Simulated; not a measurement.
## P started on a Ge site in diamond Ge, 64 atoms, charge +2

All numbers come from an electronic-structure code (PAW, plane waves, no spin–orbit coupling) at the single k point (¼, ¼, ¼) without its symmetry partners. The atoms were relaxed with PBEsol in a fixed cell; other functionals are single points on those atoms unless said otherwise. The valence top and gap of the host come from its small cell on a dense mesh, with the band extrema sought between the mesh points, lined up by the mean potential, PBEsol gap 0.00 eV, r²SCAN gap 0.35 eV. The charge correction uses an assumed dielectric constant of 16.0.

Relaxed structure:

```yaml
crystal:
  lattice:
    - [11.35118, 0.00000, 0.00000]
    - [0.00000, 11.35118, 0.00000]
    - [0.00000, 0.00000, 11.35118]
  atoms:
    - { symbol: Ge, position: [0.99979, 0.00022, 0.99994] }
    - { symbol: Ge, position: [0.00008, 0.00050, 0.49969] }
    - { symbol: Ge, position: [0.99999, 0.49984, 0.00042] }
    - { symbol: Ge, position: [0.00026, 0.50056, 0.50023] }
    - { symbol: Ge, position: [0.49956, 0.00061, 0.00042] }
    - { symbol: Ge, position: [0.50000, 0.00071, 0.50023] }
    - { symbol: Ge, position: [0.49997, 0.50064, 0.00040] }
    - { symbol: Ge, position: [0.12522, 0.12419, 0.12462] }
    - { symbol: Ge, position: [0.12618, 0.12537, 0.62553] }
    - { symbol: Ge, position: [0.12619, 0.62530, 0.12560] }
    - { symbol: Ge, position: [0.12487, 0.62498, 0.62538] }
    - { symbol: Ge, position: [0.62590, 0.12545, 0.12579] }
    - { symbol: Ge, position: [0.62575, 0.12409, 0.62521] }
    - { symbol: Ge, position: [0.62589, 0.62484, 0.12446] }
    - { symbol: Ge, position: [0.62398, 0.62322, 0.62350] }
    - { symbol: Ge, position: [0.24951, 0.24971, 0.99969] }
    - { symbol: Ge, position: [0.25023, 0.25039, 0.49807] }
    - { symbol: Ge, position: [0.24987, 0.75043, 0.00021] }
    - { symbol: Ge, position: [0.25099, 0.74949, 0.50221] }
    - { symbol: Ge, position: [0.75017, 0.25009, 0.00040] }
    - { symbol: Ge, position: [0.74944, 0.25121, 0.50227] }
    - { symbol: Ge, position: [0.75029, 0.75056, 0.00054] }
    - { symbol: Ge, position: [0.74969, 0.74985, 0.49855] }
    - { symbol: Ge, position: [0.37505, 0.37433, 0.12359] }
    - { symbol: Ge, position: [0.37668, 0.37638, 0.62292] }
    - { symbol: Ge, position: [0.37539, 0.87346, 0.12572] }
    - { symbol: Ge, position: [0.37558, 0.87579, 0.62497] }
    - { symbol: Ge, position: [0.87442, 0.37467, 0.12578] }
    - { symbol: Ge, position: [0.87655, 0.37486, 0.62510] }
    - { symbol: Ge, position: [0.87569, 0.87516, 0.12491] }
    - { symbol: Ge, position: [0.87513, 0.87444, 0.62543] }
    - { symbol: Ge, position: [0.24940, 0.99935, 0.24977] }
    - { symbol: Ge, position: [0.24988, 0.00018, 0.75043] }
    - { symbol: Ge, position: [0.25004, 0.49803, 0.25045] }
    - { symbol: Ge, position: [0.25077, 0.50184, 0.74971] }
    - { symbol: Ge, position: [0.75008, 0.00021, 0.25018] }
    - { symbol: Ge, position: [0.75017, 0.00030, 0.75060] }
    - { symbol: Ge, position: [0.74932, 0.50181, 0.25124] }
    - { symbol: Ge, position: [0.74959, 0.49850, 0.75000] }
    - { symbol: Ge, position: [0.37493, 0.12345, 0.37423] }
    - { symbol: Ge, position: [0.37527, 0.12565, 0.87362] }
    - { symbol: Ge, position: [0.37664, 0.62282, 0.37643] }
    - { symbol: Ge, position: [0.37543, 0.62494, 0.87569] }
    - { symbol: Ge, position: [0.87423, 0.12559, 0.37485] }
    - { symbol: Ge, position: [0.87554, 0.12481, 0.87510] }
    - { symbol: Ge, position: [0.87641, 0.62489, 0.37472] }
    - { symbol: Ge, position: [0.87514, 0.62536, 0.87465] }
    - { symbol: Ge, position: [0.99924, 0.24950, 0.24951] }
    - { symbol: Ge, position: [0.00009, 0.25015, 0.75049] }
    - { symbol: Ge, position: [0.00004, 0.75058, 0.24996] }
    - { symbol: Ge, position: [0.00001, 0.75057, 0.75045] }
    - { symbol: Ge, position: [0.49777, 0.25062, 0.25041] }
    - { symbol: Ge, position: [0.50210, 0.25139, 0.74936] }
    - { symbol: Ge, position: [0.50210, 0.74939, 0.25126] }
    - { symbol: Ge, position: [0.49828, 0.75004, 0.74982] }
    - { symbol: Ge, position: [0.12406, 0.37396, 0.37438] }
    - { symbol: Ge, position: [0.12610, 0.37459, 0.87412] }
    - { symbol: Ge, position: [0.12616, 0.87350, 0.37502] }
    - { symbol: Ge, position: [0.12535, 0.87495, 0.87521] }
    - { symbol: Ge, position: [0.62334, 0.37625, 0.37669] }
    - { symbol: Ge, position: [0.62557, 0.37478, 0.87607] }
    - { symbol: Ge, position: [0.62556, 0.87562, 0.37516] }
    - { symbol: Ge, position: [0.62597, 0.87425, 0.87473] }
    - { symbol: P, position: [0.50040, 0.50060, 0.50050] }
```

Chemical potentials μ are those of reference phases of the elements at zero temperature by the same functional (the usual solids, diamond for C, grey Sn, and the molecules H2, N2, O2, F2, Cl2, Br2 and S8).

| functional | E(defect) − E(host) − Σ nμ + q·E_VBM (eV) | monopole (eV) | alignment (eV) | formation energy at E_F = VBM (eV) | moment (μB) | wall time, shared host |
| --- | --- | --- | --- | --- | --- | --- |
| PBEsol | 0.66 | 0.45 | -0.14 | 0.97 | 0.1 | 10 s on NVIDIA GB300 (relaxation) |

**Question.** Estimate the formation energy and moment that r²SCAN gives on these atoms.

**Answer.** 0.85 eV at E_F = VBM (0.53 eV before the monopole term 0.45 eV and the alignment -0.13 eV), moment 0.9 μB.

**Question.** How does the monopole term follow by hand for this cubic cell?

**Answer.** q²·α·e²/(4πε₀)/(2εL) with the Madelung constant α = 2.837 and e²/4πε₀ = 14.40 eV·Å: 4 × 2.837 × 14.40 / (2 × 16.0 × 11.351) = 0.45 eV.

r²SCAN one-electron levels near the gap (the ten most localised at most), from the host's valence top, not corrected for the charge's images:

```
level (eV)  spin  filling  atoms sharing it  element of the atom with most weight
     -0.30  down     0.04              62.5                                spread
      0.51    up     0.00              54.8                                spread
      0.51  down     0.00              55.0                                spread
```

The charge may sit partly in a band of the host, at the cell's one k point and not at the band edge; then the formation energy is too high and the charge correction doesn't apply as it stands.

One k point and a cell of this size can leave errors of several tenths of an eV in such numbers.

The second positive charge is best read as a hole in the germanium valence states beside an ionised donor, not as a deeper charge state of phosphorus. Phosphorus brings five valence electrons to a site that needs four for its bonds. Removing the surplus electron leaves a closed bonding shell, and the next must come from Ge–Ge and P–Ge bonding states. The nearly empty spin-down level is accordingly spread over 62.5 atoms, with no sign of a phosphorus-centred orbital. The four P–Ge bonds stay nearly equal and contract slightly, as expected from the smaller covalent radius of phosphorus, so there is no marked distortion to trap the hole.

The r²SCAN moment of 0.9 μB therefore probably reflects spin polarisation of an extended hole rather than a local moment on phosphorus. The much smaller PBEsol value may stem from weaker exchange splitting. The picture fits phosphorus's familiar role as a shallow single donor in germanium, but this charge state alone gives neither the donor's ionisation energy nor its stable charge state.
